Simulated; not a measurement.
**Equation of state of palladium, simple cubic**

Computed with DFT, revPBE, plane waves (420 eV) with PAW, scalar-relativistic. (PAW data from PBE, frozen cores regenerated.)

The cell is scaled uniformly from the relaxed one, with fractional coordinates and shape fixed. Energies are extrapolated to zero smearing, pressures are those at the given smearing. Magnetic state: spin not included.

| V (Å³/atom) | E − E₀ (meV/atom) | P (GPa) |
| --- | --- | --- |
| 16.121 | 112.7 | 19.47 |
| 16.854 | 44.3 | 11.21 |
| 17.587 | 9.3 | 4.82 |
| 18.319 | 0.0 | -0.13 |
| 19.052 | 10.7 | -3.94 |
| 19.785 | 36.6 | -6.85 |
| 20.518 | 74.2 | -9.04 |

**Question.** Fit a third-order Birch-Murnaghan equation.

**Answer.** V₀ = 18.26 Å³/atom, B₀ = 110 GPa, B₀′ = 5.5.

Timing: 7 timed runs behind this (revPBE equation of state) needed 1.3 to 2 s of wall time each (median 1.6 s), on 2 threads (processor not recorded). The program was a development build.
